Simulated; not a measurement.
CO3, all-electron reference calculation

System: model CO3 in a small cell holding one bonded unit, strained and with atoms displaced.

Level of theory: DFT, PBE, all-electron full-potential LAPW, scalar-relativistic valence, Dirac core shells, point nucleus in a development build. Sampling: 2×2×2 (half-step shift) mesh with 0.15 eV Fermi–Dirac smearing (a coarse mesh, not converged over the zone). In metals such a mesh can move stress, forces and moments by their own size. No spin polarisation. Holes or spare electrons on the non-metal atoms can carry spin, which this run forbids. Labels count atoms in the order given.

Lattice vectors (Å):
```
-0.1186  2.5033  2.3337
 2.4095 -0.1802  2.3952
 2.5062  2.6615 -0.2768
```

```
atom       x       y  z (fractional)
  C1  0.0103  0.0432          0.6975
  O2  0.9603  0.2039          0.3626
  O3  0.7120  0.2725          0.9125
  O4  0.1326  0.6512          0.8375
```

Forces in eV/Å:
```
C1   -2.536  1.286 -0.909
O2   -4.288 -4.448  2.556
O3   10.550  0.684 -1.220
O4   -3.726  2.478 -0.427
```

Stress (GPa; xx, yy, zz, yz, xz, xy; compression positive): 109.18, 97.99, 53.89, -27.31, -7.30, -5.30.

The pressure is 87.02 GPa and the largest force is 10.643 eV/Å.

# CO: forces and stress of a distorted cell

Cell: artificial CO built from the CsCl structure and then distorted.

Theory: DFT, PBE, all-electron full-potential LAPW, scalar-relativistic, point nucleus (development build). k-points 3×3×3 Γ-centred, Fermi–Dirac smearing of 0.15 eV. The mesh is coarse, so the numbers hold for this sampling and aren't converged over the zone. For a metal, stress, forces and moments on so few k-points can be far from the converged ones. No spin polarisation. Holes or spare electrons on the non-metal atoms can carry spin, which this run forbids.

Extended XYZ with forces in eV/Å (energy in eV, pressure in GPa):

```xyz
2
Lattice="2.4567 0.0615 -0.0531 0.0615 2.5960 0.0396 -0.0531 0.0396 2.6415" Properties=species:S:1:pos:R:3:forces:R:3 pbc="T T T" free_energy=-3076.8377 pressure=-8.72
O     1.7904    0.4777    1.7466   -0.1874   -0.4481    1.6500
C     3.0661    1.8563    2.9052    0.1874    0.4481   -1.6500
```

Stress xx yy zz yz xz xy in GPa, positive in compression: 7.00 -16.11 -17.04 3.38 -2.22 4.34.
